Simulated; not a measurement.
All numbers below come from an electronic-structure code, DFT PBE, scalar-relativistic, plane waves, PAW. Cutoff 420 eV, Γ-centred meshes of about 0.25 Å⁻¹ or finer for metals and 0.3 Å⁻¹ for insulators (2π included), Gaussian smearing. No spin polarisation.

A search over trial structures of SnGe7 gave this relaxed cell.

Space group P-4m2 (No. 115). a = 4.155 Å, b = 4.155 Å, c = 11.775 Å, α = 90.00°, β = 90.00°, γ = 90.00°
| atom | site | symmetry | x | y | z |
| --- | --- | --- | --- | --- | --- |
| Sn | 1a | -4m2 | 0.0000 | 0.0000 | 0.0000 |
| Ge | 2f | 2mm. | 0.5000 | 0.5000 | 0.7415 |
| Ge | 2g | 2mm. | 0.0000 | 0.5000 | 0.6206 |
| Ge | 2g | 2mm. | 0.5000 | 0.0000 | 0.8615 |
| Ge | 1d | -4m2 | 0.0000 | 0.0000 | 0.5000 |

Question: Is it a true minimum?

Answer: As far as tested, yes. The phonons on a 2×2×1 q mesh of the computed 8-atom cell show no imaginary mode. (Phonon run: 8×8×4 k mesh, Gaussian smearing of 0.10 eV.) After random moves of the atoms it relaxes back. The optical modes at Γ run from 52 to 259 cm⁻¹. Around Sn lie 4 Ge at 2.64 Å; Ge on a site of symmetry 2mm is surrounded by 4 Ge at 2.51–2.52 Å; Ge on a second site of symmetry 2mm is surrounded by 4 Ge at 2.52 Å; Ge on a third site of symmetry 2mm is surrounded by 2 Ge at 2.51 Å and 2 Sn at 2.64 Å; 1 more site not described.

Phonons of metals hang on the k mesh and the smearing.

Wall times, where recorded: PBE cell relaxation (8 atoms), 4.3 min on one thread; PBE phonon run, 33 min on 3 threads. They ran on Intel Xeon at 2.7 GHz. The times give a sense of scale, and aren't a controlled comparison. The hosts were shared, so the times are rough. The program was a development build.
